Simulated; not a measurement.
Level of theory: DFT PBE, scalar-relativistic, plane waves, PAW. Settings: cutoff 420 eV, Γ-centred meshes spaced at most about 0.3 Å⁻¹, and about 0.25 Å⁻¹ or finer for metals (2π included), Gaussian smearing. No spin polarisation.

Temperature and zero-point effects are left out.

Problem. Order these relaxed structures of BeS2 by energy, lowest first, with the energy over the lowest of them.
A. Space group Ibam (No. 72), orthorhombic, a = 3.862 Å, b = 8.906 Å, c = 5.921 Å. Around Be lie 4 S at 2.15 Å; around S lie 2 Be at 2.15 Å and 1 S at 2.16 Å.
B. Space group Pn-3m (No. 224), cubic, a = 4.685 Å. Be has 4 S at 2.03 Å; S is surrounded by 2 Be at 2.03 Å.

Solution. A (0 meV/atom), B (564 meV/atom). Forms: A Ibam; B anti-cuprite type, Pn-3m. Counting S atoms around Be (those within 1.25 times the shortest such distance or 1.15 times the sum of covalent radii): A has Be 4; B has Be 4. A holds S–S pairs (shortest 2.16 Å); in B the shortest S–S distance is 3.31 Å. Both come from invented guesses. The lowest form computed isn't among them: it has space group P-42_1m (No. 113), 21.5 Å³/atom and lies 149 meV/atom below the best shown.

No dispersion correction is applied, so the spacing and binding between layers, chains or molecules are poorly described (Ibam), and this can change margins and order among such cells. Cells relaxed within their symmetry can be saddle points. Some structure types and database cells were kept out of the candidates from the start, so a known form may be missing.
